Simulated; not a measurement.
Theory: DFT PBE, scalar-relativistic, plane waves, PAW. All cells share a 420 eV cutoff and Γ-centred k meshes spaced about 0.3 Å⁻¹ or finer (0.25 for metals, 2π included). No spin polarisation.

These are static total energies at zero pressure.

Compare these two cells of Sc4As3, each relaxed at this level.

A. Space group R-3m (No. 166), trigonal, a = 3.845 Å, c = 36.626 Å. Sc on its first site has 3 As at 2.66 Å; around Sc on its second site lie 6 As at 2.71–2.76 Å; As on a site of symmetry 3m has 6 Sc at 2.66–2.76 Å; As on a site of symmetry -3m is surrounded by 6 Sc at 2.71 Å.

B. Space group Cmmm (No. 65), orthorhombic, a = 7.608 Å, b = 10.764 Å, c = 3.841 Å. Around Sc on a site of symmetry 2mm lie 4 As at 2.69–2.70 Å; around Sc on a site of symmetry m2m lie 5 As at 2.68–2.70 Å; As on a site of symmetry 2/m has 6 Sc at 2.69–2.70 Å; As on a site of symmetry mmm has 6 Sc at 2.68–2.70 Å.

Question: Which is lower in energy, and by how much?

Answer: B is lower, by 16 meV/atom. A has space group R-3m (No. 166), 22.3 Å³/atom and no gap on its mesh; B has space group Cmmm (No. 65), 22.5 Å³/atom and no gap. Counting As atoms around Sc (those within 1.25 times the shortest such distance or 1.15 times the sum of covalent radii; a slash parts the counts of unlike sites), A has Sc 3/6 and B has Sc 4/5. Both come from trial cells of a structure search, whose lowest cell (I-43d, 19.5 Å³/atom) lies 89 meV/atom below the lower of the two.

For metals, differences of a few meV/atom aren't resolved. A magnetic state wasn't ruled out in cells without spin, among them R-3m. Trial moments fell under 0.15 μB along the way in R-3m and Cmmm; another start might hold them. With atoms moved at random, B came back. A had no clear such test and can be a saddle point. Some structure types and database cells were kept out of the candidates from the start, so a known form may be missing.

Wall time of the runs, where recorded: PBE single point (2 runs, 7 atoms), 27 to 35 s each; PBE cell relaxation (3 runs, 7 to 14 atoms), 79 s to 5.2 min each. They ran on one thread of Intel Xeon 6975P-C (Granite Rapids). Launch command: `dft run input.yaml --threads 1 --pin off --max-ram 2560MiB --backend cpu --events-out ev --progress --plain --runs-dir out`. The times give a sense of scale, and aren't a controlled comparison. The hosts were shared with other jobs. The program was a development build.
